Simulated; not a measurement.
# BeI₂, before and after

Recipe of this trial structure of BeI₂: random cell by space group and Wyckoff sites (P4/mmm, No. 123). Its size is a rough estimate.

start:

Space group P4/mmm (No. 123). a = 4.378 Å, b = 4.378 Å, c = 6.688 Å, α = 90.00°, β = 90.00°, γ = 90.00°
| atom | site | symmetry | x | y | z |
| --- | --- | --- | --- | --- | --- |
| Be | 1a | 4/mmm | 0.0000 | 0.0000 | 0.0000 |
| I | 1c | 4/mmm | 0.5000 | 0.5000 | 0.0000 |
| I | 1d | 4/mmm | 0.5000 | 0.5000 | 0.5000 |

The calculation used an electronic-structure code, DFT PBE, scalar-relativistic, plane waves, PAW. Cutoff 420 eV, Gaussian smearing, Γ-centred meshes. Cell and atoms relax first on a coarse mesh and then on a finer one. In between, the cell is made exact in the group found at 0.06 Å. In metals the finer mesh still leaves noise of several meV/atom or more. The steps can't lower the symmetry of their start. No spin polarisation.

end:

Space group P4/mmm (No. 123). a = 3.630 Å, b = 3.630 Å, c = 8.469 Å, α = 90.00°, β = 90.00°, γ = 90.00°
```json
{"atom": "Be", "site": "1a", "symmetry": "4/mmm", "x": "0.0000", "y": "0.0000", "z": "0.0000"}
{"atom": "I", "site": "1c", "symmetry": "4/mmm", "x": "0.5000", "y": "0.5000", "z": "0.0000"}
{"atom": "I", "site": "1d", "symmetry": "4/mmm", "x": "0.5000", "y": "0.5000", "z": "0.5000"}
```

The symmetry stays P4/mmm (No. 123). The volume per atom shrinks by 13.0 %, from 42.7 to 37.2 Å³. The shortest distance goes from 3.10 Å (Be–I) to 2.57 Å (Be–I). The ratio c/a of the conventional cell changes by a factor of 1.53. The energy falls by about 0.44 eV/atom (the start's value is from the coarse mesh).

```yaml
Volume_per_atom: 37.2 Å³
Density: 3.9 g/cm³
Energy_over_the_elements: +0.46 eV/atom
Gap_on_the_12×12×6_mesh_of_the_3-atom_cell: 0 eV (a metal)
```

Energies over the elements count from the elements' standard structures at the same level, with no fitted energy shifts. The separate elements lie lower, so it is unstable against them.

The last run used Gaussian smearing of 0.10 eV. Weakly bound directions are ill-defined at this level, which has no dispersion term. Spin–orbit coupling, which can matter for I, is left out. The reference form of I is held partly by dispersion forces, which this level lacks. A structure relaxed within its symmetry needn't be a true minimum. In all, the 4 runs took 3.1 min on 1 thread of Arm Neoverse N1, on a shared host.
